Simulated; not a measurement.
Polymorphs of Pr₃Mo

Level of theory: DFT PBE, scalar-relativistic, plane waves, PAW, and for the lanthanide a 4f-in-core norm-conserving potential. Settings: cutoff 660 eV, Γ-centred meshes spaced at most about 0.3 Å⁻¹, and about 0.25 Å⁻¹ or finer for metals (2π included), Gaussian smearing. Spin is collinear in cells that carry moments; the others ran without spin or lost their moments.

The zero of energy is the elements' standard structures at the same level; no fitted shifts are applied.

These are static total energies at zero pressure. The comparison covers the computed candidates alone. The magnetic state reached may not be the lowest.

Invented guesses were relaxed alike, and ends that match in structure, energy and magnetic state were merged. ΔE counts from the first row. Coordination counts all near atoms (those within 1.25 times the shortest distance at each site; a slash parts the counts of unlike sites). The ends were matched against large subsets of the Crystallography Open Database and the Materials Project, so a missing match doesn't prove that a structure is unreported.

```
#        reached from           type and space group  atoms  Å³/atom   coordination  ΔE (meV/atom)  gap on mesh (eV)           moments  in databases
1  Pr3Dy type (Pm-3m)  Cu3Au (L1_2), Pm-3m (No. 221)      4     28.8   Pr 12, Mo 12              0              0.00  parallel, 1.1 μB      no match
2         random cell          ReO3, Pm-3m (No. 221)      4     43.9     Pr 2, Mo 6            250              0.00              none      no match
3         random cell               P4/mmm (No. 123)      4     29.3  Pr 6/8, Mo 10            480              0.00              none      no match
```

The lowest: Space group Pm-3m (No. 221), cubic, a = 4.864 Å. Around Pr lie 4 Mo at 3.44 Å and 8 Pr at 3.44 Å; around Mo lie 12 Pr at 3.44 Å. Its energy over the elements is +0.55 eV/atom. A positive value: parting into the elements would lower its energy. An observed structure of this formula, if there is one, may be missing.

```
Pr Mo
1.0
     4.86408    0.00000    0.00000
     0.00000    4.86408    0.00000
     0.00000    0.00000    4.86408
Pr Mo
3 1
Direct
  0.50000 0.50000 0.00000
  0.00000 0.50000 0.50000
  0.50000 0.00000 0.50000
  0.00000 0.00000 0.00000
```

The second: Space group Pm-3m (No. 221), cubic, a = 5.599 Å. Pr is surrounded by 2 Mo at 2.80 Å and 8 Pr at 3.96 Å; Mo has 6 Pr at 2.80 Å. Counting all near atoms, the first has Pr 12, Mo 12 and the second has Pr 2, Mo 6. Cells relaxed within their symmetry can be saddle points.

Space group Pm-3m (No. 221). a = 5.599 Å, b = 5.599 Å, c = 5.599 Å, α = 90.00°, β = 90.00°, γ = 90.00°
```tsv
atom	site	symmetry	x	y	z
Pr	3c	4/mm.m	0.0000	0.5000	0.5000
Mo	1b	m-3m	0.5000	0.5000	0.5000
```

Some candidate types were left out of the draw beforehand, so a known form may be missing.

The lanthanide is trivalent by construction, without f bands, f moments or other valences. The reference runs of the other elements, and any phases without the lanthanide, used 420 eV, which shifts energies against them by under 10 meV/atom. The lanthanide's reference is the lowest of its hcp, dhcp and fcc cells.
